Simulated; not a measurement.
Theory: DFT PBE, scalar-relativistic, plane waves, PAW. All cells share a 420 eV cutoff and Γ-centred k meshes spaced at most about 0.3 Å⁻¹ (about 0.25 or finer for metals, 2π included). Collinear spin in cells that started with moments and kept them past the coarse steps, no spin elsewhere.

All energies are static (0 K, no zero-point motion).

Two relaxed structures of Li4Mo:

A. (site moments Mo 2.9 μB)

```xyz
5
Lattice="-3.1865 3.1865 3.1865 3.1865 -3.1865 3.1865 3.1865 3.1865 -3.1865" Properties=species:S:1:pos:R:3 pbc="T T T"
Li    1.5933    1.5933    1.5933
Li   -1.5933    1.5933    1.5933
Li    1.5933    1.5933   -1.5933
Li    1.5933   -1.5933    1.5933
Mo    0.0000    0.0000    0.0000
```

B. (no spin)

```xyz
5
Lattice="3.1883 0.0000 0.0000 0.0000 3.1883 0.0000 0.0000 0.0000 7.2832" Properties=species:S:1:pos:R:3 pbc="T T T"
Li    0.0000    1.5942    4.9729
Li    1.5942    0.0000    4.9729
Li    0.0000    1.5942    2.3103
Li    1.5942    0.0000    2.3103
Mo    1.5942    1.5942    0.0000
```

**Question.** Which would you expect to be lower, and how large is the difference?

**Answer.** B is lower, by 216 meV/atom. A has space group Im-3m (No. 229), 25.9 Å³/atom and no gap on its mesh; B has space group P4/mmm (No. 123), 14.8 Å³/atom and no gap. Counting all near atoms (those within 1.25 times the shortest distance at each site; a plus sign parts nearer from farther groups), A has Li 2+6, Mo 8 and B has Li 4+3, Mo 8+4. Their magnetic states differ too. The denser one is the lower, and pressure would at first widen the difference. Even the lower one lies +0.79 eV/atom against the reference forms of the elements (uncorrected), so neither is stable at this level. In A, around Li lie 2 Mo at 2.76 Å and 6 Li at 3.19 Å; around Mo lie 8 Li at 2.76 Å. In B, around Li lie 4 Li at 2.25 Å, 1 Li at 2.66 Å and 2 Mo at 2.81 Å; Mo has 8 Li at 2.81 Å and 4 Mo at 3.19 Å. Both come from invented guesses. A third cell relaxed alike, in P-3m1, lies 0.57 eV/atom below the lower of the two.

Another magnetic order may lie lower. Cells relaxed within their symmetry can be saddle points.

Run times: 3 of the runs behind this (PBE cell relaxation; inputs of 5 atoms) took 21 to 77 s of wall time each, on one thread of Arm Neoverse V1. Launch command: `dft run input.yaml --threads 1 --pin off --max-ram 2560MiB --backend cpu --events-out ev --progress --plain --runs-dir out`. The hosts were shared, so the times are rough. The program was a development build.
